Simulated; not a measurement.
## Two states of Sr2NiMoO6

```yaml
crystal:
  lattice:
    - [5.43313, 0.00000, 0.00000]
    - [2.70961, -4.70129, 0.00000]
    - [0.00000, 0.00000, 12.22377]
  atoms:
    - { symbol: O, position: [0.52872, 0.57053, 0.29962] }
    - { symbol: O, position: [0.41985, 0.82952, 0.12093] }
    - { symbol: O, position: [0.86601, 0.85167, 0.13536] }
    - { symbol: O, position: [0.05409, 0.56516, 0.32160] }
    - { symbol: O, position: [0.96110, 0.36251, 0.14864] }
    - { symbol: O, position: [0.59771, 0.99766, 0.31551] }
    - { symbol: Ni, position: [0.70130, 0.73257, 0.23232] }
    - { symbol: Sr, position: [0.42414, 0.32659, 0.13487] }
    - { symbol: Sr, position: [0.02333, 0.05276, 0.28941] }
    - { symbol: Mo, position: [0.08342, 0.01992, 0.05252] }
```

Method: r2SCAN, with U = 2.2 eV and J = 0.52 eV on Mo d, U = 3.23 eV and J = 0.82 eV on Ni d (all-electron-ortho-atomic projectors); PAW, plane waves to 500 eV, 4×4×1 (shifted by 0.5, 0, 0 steps) mesh, gaussian occupations (width 0.064 eV), atoms fixed.

State A: O1 down, O4 down, Ni7 up, Mo10 up (collinear spin). State B: O4 down, Ni7 up, Mo10 down (collinear spin).

Task: Compare the two self-consistent states.

Result: State A is lower by 9.8 meV an atom at zero smearing.

```csv
state,free energy (meV/atom),largest moment in a small sphere (μB),net moment (μB/cell),gap on mesh (eV),pressure (GPa),largest force (eV/Å)
A,0.0,1.12,2.00,0.30,3.8,6.13
B,9.8,1.05,4.00,0.35,3.7,6.22
```

Origin: a slab in vacuum, so it need not be a known compound. Caveats: the exchange-correlation potential is rough where the density is thin; an odd or shifted mesh can miss the band edges, so this level's true gap may be smaller; atoms or cell far from equilibrium; gaps of Fe, Co and Ni magnets come out low on these datasets; stress is the mean over slab and vacuum.

Of two timed runs behind this (inputs of 10 atoms), the shorter took 78 s of wall time and the longer 1.8 min, on 2 threads (processor not recorded). The program was a development build.
